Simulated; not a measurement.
# Zr3Si (antiAuCu3): equation of state

One table from this session's results is given with a row withheld; the runs are named, their logs left out.

Computed with an electronic-structure code (DFT PBE, scalar-relativistic, plane waves, PAW, unless a step's input says otherwise).

2 further runs of the same task are left out: 1 for a known fault of the program, 1 that didn't finish. Runs told in other sessions of the task aren't counted.

## The starting structure

It takes space group Pm-3m (No. 221, cubic). The conventional cell has a = 4.308 Å, b = 4.308 Å, c = 4.308 Å, α = 90.00°, β = 90.00°, γ = 90.00°. Zr (site symmetry 4/mmm) has 8 Zr at 3.05 Å and 4 Si at 3.05 Å in its first shell of neighbours. Si (site symmetry m-3m) is surrounded by 12 Zr at 3.05 Å.

Structure file:

```cif
data_structure
_symmetry_space_group_name_H-M 'P 1'
_symmetry_Int_Tables_number 1
_cell_length_a 4.3083
_cell_length_b 4.3083
_cell_length_c 4.3083
_cell_angle_alpha 90.000
_cell_angle_beta 90.000
_cell_angle_gamma 90.000
_cell_volume 79.97
loop_
_atom_site_label
_atom_site_type_symbol
_atom_site_fract_x
_atom_site_fract_y
_atom_site_fract_z
_atom_site_occupancy
Zr1 Zr 0.00000 0.50000 0.50000 1
Zr2 Zr 0.50000 0.50000 0.00000 1
Zr3 Zr 0.50000 0.00000 0.50000 1
Si1 Si 0.00000 0.00000 0.00000 1
```

An earlier run at PBE left this cell at 19.992 Å³/atom and 0.00 GPa (8×8×8 mesh).

Volume factors to run: 0.980, 1.020, 0.960, 1.040, 1.070, 1.100, 0.945.

The first run:

Contents of input.yaml:

```yaml
crystal:
  lattice:
    - [4.2793532206, 0.0, 0.0]
    - [0.0, 4.2793532206, 0.0]
    - [0.0, 0.0, 4.2793532206]
  atoms:
    - { symbol: Zr, position: [0.0, 0.5, 0.5] }
    - { symbol: Zr, position: [0.5, 0.5, 0.0] }
    - { symbol: Zr, position: [0.5, 0.0, 0.5] }
    - { symbol: Si, position: [0.0, 0.0, 0.0] }
basis:
  ecutwfc: 420
  ecutrho_ratio: 4
kpoints:
  mp_grid: { grid: [8, 8, 8] }
hamiltonian:
  xc: pbe
scf:
  occupations: { method: gaussian, width: 0.05 }
output:
  forces: true
  stress: true
  eigenvalues: true
```

Run with:

```console
dft run input.yaml --threads 2 --pin off --max-ram 2662MiB --backend cpu --events-out ev --progress --plain --runs-dir out
```

Steps of the session up to this table: At 0.980 of the relaxed volume; At 1.020 of the relaxed volume; At 0.960 of the relaxed volume; At 1.040 of the relaxed volume; At 1.070 of the relaxed volume; Scaling the volume by 1.100; Volume × 0.945.

One table of the session follows, with a row left open; its other results are not shown here.

It belongs to the step «The fit». 

```
volume (Å³/atom)  energy (meV/atom)  pressure (GPa)
          18.892              22.95            6.99
          19.192              11.84            4.90
          19.592               2.86            2.33
          19.992               0.00            0.00
          20.391               2.69           -2.12
          20.791              10.42           -4.05
          21.391                  ?               ?
          21.991              59.33           -8.79
```

**Question.** Estimate the row for volume (Å³/atom) = 21.391.

Worked estimate for «energy (meV/atom)». A straight line through the neighbours (20.791, 10.42) and (21.991, 59.33) gives 10.42 + (59.33 − 10.42) × (21.391 − 20.791) / (21.991 − 20.791) = 34.87; a parabola fitted to 3 rows on both sides gives 30.05.

The run gave: energy (meV/atom): 30.46; pressure (GPa): -6.60. In «energy (meV/atom)» the line misses by +4.41 and the parabola by -0.41.

Time and hardware: 8 of the runs behind this (PBE single point; inputs of 4 atoms) needed 1.1 to 14 s of wall time each (median 1.2 s), on 2 threads of Intel Xeon Platinum 8488C (Sapphire Rapids). The hosts were shared with other jobs. The program was a development build.
